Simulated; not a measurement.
Input

```yaml
crystal:
  lattice:
    - [-2.9482820713, 2.9504023647, 1.5888172584]
    - [2.9504023647, -2.9482820713, 1.5888172584]
    - [2.9460530987, 2.9460530987, -1.5849306448]
  atoms:
    - { symbol: Sn, position: [2.51473e-05, 0.9999748527, 0.0] }
    - { symbol: Sn, position: [0.7499748527, 0.2500251473, 0.5] }
hamiltonian:
  xc: r2scan
  pseudopotentials:
    kind: paw
    paw:
      Sn: "pseudopotentials/Sn.paw"
basis:
  ecutwfc: 500
  fft_grid_basis: typed
kpoints:
  mp_grid: { grid: [11, 11, 8], shift: [0, 0, 0] }
magnetization:
  spin_polarized: false
scf:
  occupations: { method: methfessel_paxton, width: 0.1 }
  lower_state_search: "off"
output:
  stress: true
```

Output

```
Engine: dft, aarch64-unknown-linux-gnu
Pseudopotentials: kind: paw
Pseudopotential: Sn, paw, valence charge 14, recommended cutoff 500 eV (meta_gga) 
Functional definition: r2SCAN
  parameter k0 = 0.174
  parameter k1 = 0.065
  parameter a1 = 4.9479
  exchange = r2scan_x(k0 = k0, k1 = k1, a1 = a1)
  correlation = r2scan_c
Crystal: 2 atoms, lattice volume = 55.240 Å³
Basis set: ecut = 500 eV, 1389 PW (Γ), exchange–correlation on 144×144×144 points (64 copies of the dense FFT grid, shifted against one another)
Bands: 18, of which v1, the nominal top of the filled ones, is band 14 counted from 1 (13 counted from 0)
Symmetry: 4 space group operations
Space group: C2/c (ITA 15), of the structure as read, at distance tolerance 3.8e-5 Å
k-points: 270 of 968
Non-local potential: Sn, projectors of the file, l = 0: 2, l = 1: 2, l = 2: 2, l = 3: 2
PAW form: soft (Blöchl's): semilocal exchange-correlation on the pseudo side does not see the compensation charge
PAW frozen core: Sn, regenerated for the run's functional (the file was generated under x = pbe(κ = 0.804, μ = 0.2195149727645171), c = pbe(β = 0.06672455060314922))
PAW one-centre angular grid: Sn, 590 points (default); XC on 249 of its mesh's 2787 points in the sphere
Initial density: superposition of atomic densities (neutral atoms: chi_scale 0, normalization atom), corrected by the library's trained network
Initial wavefunctions: pseudopotential atomic-orbital guess
Functional: x = r2scan, c = r2scan; τ floored in thin density (d = 2e-4 eV/Å³)
SCF iter   1: F=—  HF=-12077.018401 eV  |F-HF|=—  |Δ(HF+E_count)|=         —  Δρ=5.30e-3  dr2=6.70e-3  dr2_τ=1.57e-3  ethr=1.77e-3  ⟨swp⟩=5.6  Hψ=24231  notcnv=0
SCF iter   2: F=—  HF=-12077.037071 eV  |F-HF|=—  |Δ(HF+E_count)|=   1.87e-2  S|Δr|=    0.00e0  Δρ=2.72e-3  dr2=2.09e-3  dr2_τ=3.85e-5  ethr=2.39e-5  ⟨swp⟩=2.4  Hψ=10884  notcnv=0  defer=35
SCF iter   3: F=—  HF=-12077.037862 eV  |F-HF|=—  |Δ(HF+E_count)|=   7.91e-4  S|Δr|=    0.00e0  Δρ=7.73e-4  dr2=2.52e-4  dr2_τ=8.27e-6  ethr=7.48e-6  ⟨swp⟩=2.0  Hψ=5901  notcnv=0  defer=35
SCF iter   4: F=—  HF=-12077.037926 eV  |F-HF|=—  |Δ(HF+E_count)|=   6.45e-5  S|Δr|=    0.00e0  Δρ=1.84e-4  dr2=2.03e-5  dr2_τ=1.52e-7  ethr=9.01e-7  ⟨swp⟩=2.2  Hψ=8563  notcnv=0  defer=35
SCF iter   5: F=—  HF=-12077.037937 eV  |F-HF|=—  |Δ(HF+E_count)|=   1.12e-5  S|Δr|=    0.00e0  Δρ=6.44e-5  dr2=2.54e-6  dr2_τ=3.79e-8  ethr=7.25e-8  ⟨swp⟩=2.0  Hψ=5800  notcnv=0  defer=35
SCF iter   6: F=—  HF=-12077.037939 eV  |F-HF|=—  |Δ(HF+E_count)|=   1.38e-6  S|Δr|=    0.00e0  Δρ=1.77e-5  dr2=1.48e-7  dr2_τ=4.42e-9  ethr=9.08e-9  ⟨swp⟩=3.0  Hψ=8713  notcnv=0  defer=35
SCF iter   7: F=-12077.037939 eV  HF=-12077.037939 eV  |F-HF|=2.88e-9  |Δ(HF+E_count)|=   1.14e-7  S|Δr|=    0.00e0  Δρ=3.55e-6  dr2=6.06e-9  dr2_τ=5.90e-11  ethr=3.57e-10  ⟨swp⟩=4.2  Hψ=14854  notcnv=0
SCF 1 converged in 7 iterations: F = -12077.037939 eV  dr2 = 6.06e-9
SCF converged after 7 iterations
Stability not checked: this state was not tested for a lower state beside it, because cold or Methfessel-Paxton smearing, or corrected tetrahedra, fill the levels in a way that the test cannot read (fill_not_monotonic; see scf.lower_state_search)
Free energy (F): -12077.037939 eV
Harris-Foulkes:  -12077.037939 eV  (|F-HF|=2.88e-9)
Internal energy: -12077.038160 eV  (E = F + TS)
E sigma→0 (E₀):  -12077.037994 eV
Entropy (-TS):   0.000221 eV (0.110 meV/atom)
Fermi energy:    10.386490 eV
--- Per-component energies (eV) ---
  E_band       = -189.092614
  E_kinetic    = 372.499975
  E_local      = -1725.265841  (includes V_loc(G=0)·N_el)
  E_nonlocal   = -65.666664
  E_hartree    = 1076.201091
  E_xc         = -749.271237
  E_vxc        = -208.862806  (∫ρ·V_xc dr)
  E_paw        = -8318.358827  (= ΣΔE_a)
  E_vpaw       = -727.476913  (= ΣTr[D̂ρ^β])
  E_aug_tail   = -0.000001  (compensation charges beyond the density's cutoff)
  E_vtau       = 13.279759  (kinetic-family band-sum trace: ∫τ·v_τ [+ j·A + Jᵃ·Aᵃ] dr)
  E_ewald      = -2668.647296
  E_core_change = 1.470640  (= ΣΔE_core)
  E_smearing   = 0.000221  (= −TS)
  E_closure    = -0.000000  (closes the sum)
  Σ components = -12077.037939   (vs F -12077.037939, Δ=0.00e0)
--- Stress (GPa, compression-positive) ---
        0.049620      -0.010427      -0.077189
       -0.010427       0.049620      -0.077189
       -0.077189      -0.077189      -0.108947
  P = ⅓ Tr σ = -0.0032 GPa (-0.032 kbar)
```

Launched by

```sh
dft run input.yaml --threads 2 --pin off --max-ram 5120MiB --backend cpu --events-out ev --progress --plain --runs-dir out
```

On 2 threads of Arm Neoverse V1 (shared host) this took about 17 s of wall time and 33 s of CPU time, with 0.73 GiB at the peak.
